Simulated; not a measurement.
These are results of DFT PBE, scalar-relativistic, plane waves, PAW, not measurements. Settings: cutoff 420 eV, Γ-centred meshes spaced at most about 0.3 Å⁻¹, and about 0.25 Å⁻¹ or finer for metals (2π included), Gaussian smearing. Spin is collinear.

Each guess is relaxed in cell and atoms at zero pressure, on a coarse mesh first where it starts far from rest and then on a converged one. The steps can't lower the symmetry of the start, but it can rise. Energies are static (0 K, no zero-point motion).

Two unrelaxed guesses for AlPtC₄N₄:

Guess 1.

Space group P-43m (No. 215). a = 5.834 Å, b = 5.834 Å, c = 5.834 Å, α = 90.00°, β = 90.00°, γ = 90.00°
```json
{"atom": "Al", "site": "1a", "symmetry": "-43m", "x": "0.0000", "y": "0.0000", "z": "0.0000"}
{"atom": "Pt", "site": "1b", "symmetry": "-43m", "x": "0.5000", "y": "0.5000", "z": "0.5000"}
{"atom": "C", "site": "4e", "symmetry": ".3m", "x": "0.1855", "y": "0.1855", "z": "0.1855"}
{"atom": "N", "site": "4e", "symmetry": ".3m", "x": "0.3013", "y": "0.3013", "z": "0.3013"}
```

Guess 2.

Space group P-43m (No. 215). a = 5.831 Å, b = 5.831 Å, c = 5.831 Å, α = 90.00°, β = 90.00°, γ = 90.00°
```
atom  site  symmetry       x       y       z
  Al    1b      -43m  0.5000  0.5000  0.5000
  Pt    1a      -43m  0.0000  0.0000  0.0000
   C    4e       .3m  0.1898  0.1898  0.1898
   N    4e       .3m  0.3057  0.3057  0.3057
```

Problem. Which guess leads to the lower structure, and by how much?

Solution. Guess 2 ends lower, by 0.35 eV/atom. Guess 1: P-43m at 19.9 Å³/atom → P-43m at 21.7 Å³/atom; Guess 2: P-43m at 19.8 Å³/atom → P-43m at 19.3 Å³/atom. The shortest distance is 1.17 Å (C–N) in the end of guess 1 and 1.18 Å (C–N) in the end of guess 2. End of guess 1. Conventional cell: a = 6.013 Å. Al has 4 C at 1.97 Å; C is surrounded by 1 N at 1.17 Å and 1 Al at 1.97 Å; around Pt lie 4 N at 2.07 Å; N has 1 C at 1.17 Å and 1 Pt at 2.07 Å. End of guess 2. Conventional cell: a = 5.783 Å. Al is surrounded by 4 N at 1.84 Å; around C lie 1 N at 1.18 Å and 1 Pt at 1.99 Å; around Pt lie 4 C at 1.99 Å; N is surrounded by 1 C at 1.18 Å and 1 Al at 1.84 Å.

Ends held by symmetry can be saddle points. Even the lowest of the cells shown lies +0.18 eV/atom against the elements. These runs have no spin–orbit coupling, which can matter for Pt. The magnetic state reached may not be the lowest. Some structure types and database cells were kept out of the candidates from the start, so a known form may be missing.
